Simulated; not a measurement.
**Structure optimisation: vanadium, diamond**

All numbers below come from DFT, PBE, plane waves (420 eV) with PAW, scalar-relativistic.

k-point mesh 10×10×10, Fermi-Dirac smearing 0.05 eV, starting moments 1.00 ×2 μB. Cell and atoms relax.

Starting structure:

```
V
1.0
     0.00000    2.65267    2.65267
     2.65267    0.00000    2.65267
     2.65267    2.65267    0.00000
V
2
Direct
  0.12500 0.12500 0.12500
  0.87500 0.87500 0.87500
```

**Question.** The pressure at the start is 6.3 GPa. By how much does the volume change?

**Answer.** From 18.67 to 20.44 Å³ per atom, 9.5 %. The final cell has a = 5.468 Å.

**Question.** How much energy does the relaxation gain?

**Answer.** 33.6 meV per atom.

**Question.** Which magnetic state does it end in?

**Answer.** ferromagnetic, net 1.90 μB per atom; moments 1.46 ×2 μB.

Cost: a run of the PBE relaxation behind this (2 atoms in its input) took 7.9 s (wall time) on 2 threads of Intel Xeon Platinum 8488C (Sapphire Rapids), with a peak memory of 0.39 GiB. The host was shared, so the time is rough. The program was a development build.
